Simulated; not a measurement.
Molecular dynamics on a 1×1×1 supercell (4 atoms) of BeZnSe₂ (ordering on zincblende), relaxed with r2SCAN. Forces come from PBEsol: Langevin thermostat and barostat (NPT), 1700 K, steps of 1.5 fs. Computed, non-magnetic; the trajectory is short and the cell small, so nothing here is a converged average. The structure comes from a prototype and may be hypothetical.

```yaml
crystal:
  lattice:
    - [1.9151172175, 1.105693441, 6.2815836757]
    - [-1.9151172175, 1.105693441, 6.2815836757]
    - [0.0, -2.211386882, 6.2815836757]
  atoms:
    - { symbol: Be, position: [0.9997424208, -0.0002575792, -0.0002575792] }
    - { symbol: Zn, position: [0.4988192232, 0.4988192232, 0.4988192232] }
    - { symbol: Se, position: [0.3695082266, 0.3695082266, 0.3695082266] }
    - { symbol: Se, position: [0.8819301295, 0.8819301295, 0.8819301295] }
kpoints:
  mp_grid: { grid: [4, 4, 4] }
hamiltonian:
  xc: pbesol
scf:
  occupations: { method: fermi_dirac, width: 0.146 }
md:
  ensemble: npt_langevin
  temperature: 1700
  timestep: 1.5
  n_steps: 40
  initial_velocities: maxwell_boltzmann
  seed: 2463
```

Command: `dft run input.yaml --threads 4 --pin off --max-ram 3686MiB --backend cpu --events-out ev --progress --plain --runs-dir out`. It took 79 s on 4 threads of Arm Neoverse V1, on a shared host; peak host memory 0.45 GiB.

```tsv
step	t (fs)	T (K)	free energy F from step 0 (meV/atom)	kinetic energy (meV/atom)	pressure (GPa)	volume (Å³/atom)	largest force (eV/Å)
0	0	1275	0.0	164.8	-0.17	19.95	0.06
1	1.5	1286	1.0	166.3	-0.06	19.94	0.22
2	3	1227	4.3	158.5	0.09	19.92	0.46
3	4.5	1295	10.2	167.4	0.41	19.90	0.75
4	6	1147	18.2	148.3	0.65	19.86	1.03
5	7.5	1187	27.1	153.4	1.05	19.82	1.26
6	9	1071	37.7	138.4	1.32	19.79	1.49
7	10.5	1077	51.3	139.2	1.74	19.76	1.78
8	12	1014	65.8	131.0	2.16	19.72	2.05
9	13.5	908	77.7	117.3	2.47	19.69	2.20
10	15	806	86.5	104.2	2.65	19.67	2.25
11	16.5	765	91.6	98.9	2.75	19.67	2.19
12	18	550	95.6	71.1	2.71	19.67	2.12
13	19.5	571	99.1	73.8	2.84	19.66	2.10
14	21	661	101.3	85.4	2.97	19.66	2.20
15	22.5	733	103.2	94.7	3.05	19.66	2.29
16	24	686	101.9	88.7	2.96	19.67	2.37
17	25.5	714	97.8	92.2	2.78	19.70	2.43
18	27	851	94.2	110.0	2.63	19.74	2.47
19	28.5	815	92.8	105.4	2.37	19.78	2.50
20	30	728	92.6	94.2	2.04	19.84	2.49
21	31.5	737	92.2	95.3	1.73	19.90	2.42
22	33	900	92.4	116.3	1.51	19.98	2.31
23	34.5	856	93.0	110.6	1.12	20.06	2.18
24	36	796	93.6	102.9	0.72	20.13	2.03
25	37.5	616	94.2	79.6	0.26	20.20	1.89
26	39	554	94.8	71.7	-0.09	20.27	1.77
27	40.5	433	95.3	56.0	-0.43	20.32	1.67
28	42	438	94.7	56.6	-0.69	20.37	1.57
29	43.5	296	93.1	38.3	-1.04	20.41	1.47
30	45	319	90.7	41.3	-1.22	20.44	1.40
31	46.5	422	88.6	54.6	-1.33	20.46	1.35
32	48	326	87.2	42.1	-1.53	20.47	1.32
33	49.5	292	85.6	37.7	-1.67	20.49	1.31
34	51	619	84.6	80.0	-1.54	20.51	1.34
35	52.5	770	84.9	99.5	-1.50	20.51	1.41
36	54	805	85.2	104.1	-1.48	20.51	1.49
37	55.5	886	85.0	114.5	-1.40	20.49	1.58
38	57	809	84.9	104.6	-1.38	20.47	1.68
39	58.5	966	85.4	124.8	-1.19	20.45	1.79
40	60	849	87.0	109.8	-1.14	20.43	1.90
```

The temperature starts at 1275 K, is lowest at step 33 (292 K, 49.5 fs) and ends at 849 K. The thermostat hasn't had time to restore it. The atoms start on their lattice sites with kinetic energy alone, so much of it first passes into potential energy. The first value is 3/4 of the setting, since velocities are drawn without the motion of the centre of mass and T is counted over all atoms.

Positions (Å) and forces (eV/Å) at step 40:
```
cell (Å): 1.930 1.114 6.331; -1.930 1.114 6.331; 0.000 -2.229 6.331
Be   2.062   1.015   6.466    -0.580   0.427  -0.691
Zn  -0.036  -0.272   9.495    -1.166   1.111  -0.237
Se   0.067  -0.030   7.022     0.269  -0.404   0.567
Se  -0.150  -0.009  16.825     1.477  -1.135   0.361
```
